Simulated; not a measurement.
# Calculated ¹⁷O NMR of the central transition for SiO2 at a changed volume

Cell: an entry of the Crystallography Open Database (COD), relaxed with PBE at fixed cell and then changed (volume scaled by 0.96, ions relaxed).

Space group P3_121 (No. 152); a = 4.7105, c = 5.2329 Å, γ = 120.00°.

| site | Wyckoff | site symmetry | x | y | z |
| --- | --- | --- | --- | --- | --- |
| Si | 3b | .2. | 0.4498 | 0.0000 | 0.8333 |
| O | 6c | 1 | 0.3991 | 0.2980 | 0.7389 |

One atom of each set is listed.

Level of theory: DFT, PBE, plane waves and PAW, scalar-relativistic, 420 eV cutoff, Γ-centred 7×7×6 k-points, Fermi–Dirac smearing 0.02 eV.

¹⁷O has I = 5/2 and Q = -25.58 mb (Pyykkö 2018); at 21.1 T its Larmor frequency is ν₀ = 121.8 MHz. Only the quadrupole interaction is simulated: positions count from each site's isotropic chemical shift, and J coupling is left out, as are shift anisotropy and dipolar coupling, which fast spinning averages.

Task: Simulate the second-order pattern (fast magic-angle spinning, Gaussian broadening 0.1 kHz) of site O (2 Si at 1.61–1.62 Å, angle 132°).

Result: The calculation gives C_Q = -5.21 MHz and η = 0.40, so ν_Q = 0.781 MHz and the centre of gravity lies at -11.5 ppm (-1.41 kHz).

offset (kHz), height and a bar:
```
   -3.574          0 
   -3.419          5 #
   -3.263          8 ###
   -3.107          9 ###
   -2.952          9 ###
   -2.796         10 ###
   -2.640         13 ####
   -2.485         33 ##########
   -2.329         38 ############
   -2.173         45 #############
   -2.018         65 ####################
   -1.862         98 #############################
   -1.706         73 ######################
   -1.551         66 ####################
   -1.395         65 ####################
   -1.239         68 ####################
   -1.084         79 ########################
   -0.928        100 ##############################
   -0.772         75 ######################
   -0.617         61 ##################
   -0.461         54 ################
   -0.305         48 ##############
   -0.150         17 #####
    0.006          0
```

At O V_zz runs parallel to the line that joins its two neighbours (within 1°).

At this changed cell the PBE pressure is 9 GPa.

Time and hardware: the run behind this (9 atoms in its input) took 9.3 s of wall time on 4 threads of Intel Xeon Platinum 8488C (Sapphire Rapids), with a peak memory of 0.54 GiB. Launch command: `dft run input.yaml --threads 4 --pin off --max-ram 8192MiB --backend cpu --events-out ev --progress --plain --runs-dir out`. The host was shared with other jobs. The program was a development build.
